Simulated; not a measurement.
Computed with an electronic-structure code (plane waves, PAW, 420 eV cutoff): PBE+U (U_eff = 6 eV on X's open shell), scalar-relativistic, collinear spin, Γ-centred 6×6×3 mesh, 0.05 eV Gaussian smearing. The datasets are the program's generated set soft_2.

A compound XIn3 has these computed properties.

```yaml
Space_group: Pm-3m (No. 221)
Conventional_cell: a = 4.672 Å, b = 4.672 Å, c = 4.672 Å, α = 90.00°, β = 90.00°, γ = 90.00°
Volume: 25.50 Å³/atom
Band_gap: zero (metallic)
Density_of_states_at_the_Fermi_level: 0.46 states/(eV·atom)
Magnetic_state: antiferromagnetic
Site_spin_moments: X 7.19, -7.19 μB
Spin_moment_of_the_cell: 0.00 μB
Bader_charges: X 1.19; In -0.39, -0.40 e
f_electrons_orthogonalised_atomic_orbitals: X 7.01
Bulk_modulus_Birch–Murnaghan: 55 GPa
```

Sites: X on 1a, In on 3c.

Which element is X?
A. Gd
B. Sm
C. Dy
D. Eu

A. X is Gd, so the compound is GdIn3.

The structure was built from a prototype; whether the compound forms in it isn't claimed.

Spin–orbit coupling, which matters for such heavy elements, is left out. The run wasn't fully tested for a lower electronic state. Site moments are of spin, integrated over atomic spheres.

Timing: 8 of the runs behind this (inputs of 8 atoms) took 48 s to 4.9 min of wall time each (median 52 s), on 2 threads of Arm Neoverse V2. Launch command: `dft run input.yaml --threads 2 --pin off --max-ram 2662MiB --backend cpu --events-out ev --progress --plain --runs-dir out`. The hosts were shared, and the program was a development build.
